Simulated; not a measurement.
## Pressure against volume in NiH₃

It was reached by relaxing an invented guess, and it needn't be the stable form of this composition.

Computed with DFT PBE, scalar-relativistic, plane waves, PAW. Settings of the last relaxation (4-atom cell): 420 eV, 18×18×10 k points, Gaussian smearing of 0.10 eV, no spin polarisation.

```cif
data_structure
_symmetry_space_group_name_H-M 'P-3m1'
_symmetry_Int_Tables_number 164
_cell_length_a 2.7088
_cell_length_b 2.7088
_cell_length_c 3.4011
_cell_angle_alpha 90.000
_cell_angle_beta 90.000
_cell_angle_gamma 120.000
_cell_volume 21.61
loop_
_atom_site_label
_atom_site_type_symbol
_atom_site_symmetry_multiplicity
_atom_site_Wyckoff_symbol
_atom_site_fract_x
_atom_site_fract_y
_atom_site_fract_z
_atom_site_occupancy
Ni1 Ni 1 a 0.00000 0.00000 0.00000 1
H1 H 2 d 0.33333 0.66667 0.19770 1
H2 H 1 b 0.00000 0.00000 0.50000 1
```

The cell was set to several volumes, with shape and atoms relaxed at each where symmetry leaves them free. Pressure is positive in compression, and energies count from the lowest row. No row has a gap on its mesh.

| row | V (Å³/atom) | P (GPa) | ΔE (meV/atom) |
| --- | --- | --- | --- |
| 1 | 4.755 | 19.26 | 34.6 |
| 2 | 4.917 | ? | ? |
| 3 | 5.079 | 7.99 | 7.6 |
| 4 | 5.241 | 3.62 | 1.8 |
| 5 | 5.403 | 0.00 | 0.0 |
| 6 | 5.565 | -3.12 | 1.6 |
| 7 | 5.727 | -5.74 | 6.1 |
| 8 | 5.943 | -8.26 | 15.8 |

Problem. Find B = −V·ΔP/ΔV from rows 4 and 6 and from rows 1 and 3, and from the two its slope B′ and its value B0 at zero pressure.

Solution. Rows 4 and 6 give −(5.241 + 5.565)/2 × (-3.12 − (3.62))/(5.565 − 5.241) = 112.4 GPa at a mean pressure of 0.25 GPa. Rows 1 and 3 give −(4.755 + 5.079)/2 × (7.99 − (19.26))/(5.079 − 4.755) = 171.0 GPa at a mean pressure of 13.62 GPa. So B′ = (171.0 − 112.4)/(13.62 − (0.25)) = 4.38 and B0 = 112.4 − 4.38 × (0.25) = 111.3 GPa. A third-order Birch–Murnaghan fit to all the energies gives B0 = 111.9 GPa and B′ = 4.7.

Problem. Estimate the pressure and energy of row 2.

Solution. From row 5, V0 = 5.403 × (1 + (0.00)/111.3) = 5.403 Å³/atom. Murnaghan's form P = (B0/B′)·[(V0/V)^B′ − 1] gives (111.3/4.38) × [(5.403/4.917)^4.38 − 1] = 12.99 GPa; the computed pressure is 13.17 GPa, so the estimate is off by -0.18 GPa. The work of compression from row 3, with the mean of the two pressures, gives ΔE = 7.6 + (12.99 + 7.99)/2 × (5.079 − 4.917)/160.2 × 1000 = 18.2 meV/atom (1 eV/Å³ = 160.2 GPa); the computed value is 18.2 meV/atom.

Trial moments died out on the coarse mesh, so the last step has no spin; another magnetic start might hold. All volumes keep the k mesh of the relaxed cell. A later test with randomly moved atoms came back to the same energy, though modes that don't fit the test's cell weren't probed.

Wall-clock times with 4 atoms in the input, where recorded: PBE cell relaxation (2 runs), 23 to 32 s each; PBE fixed-volume relaxation (7 runs), 35 to 42 s each. They ran on one thread of Arm Neoverse V1. Launch command: `dft run input.yaml --threads 1 --pin off --max-ram 2560MiB --backend cpu --events-out ev --progress --plain --runs-dir out`. Each time covers all that its run computed. The hosts were shared with other jobs. The program was a development build.
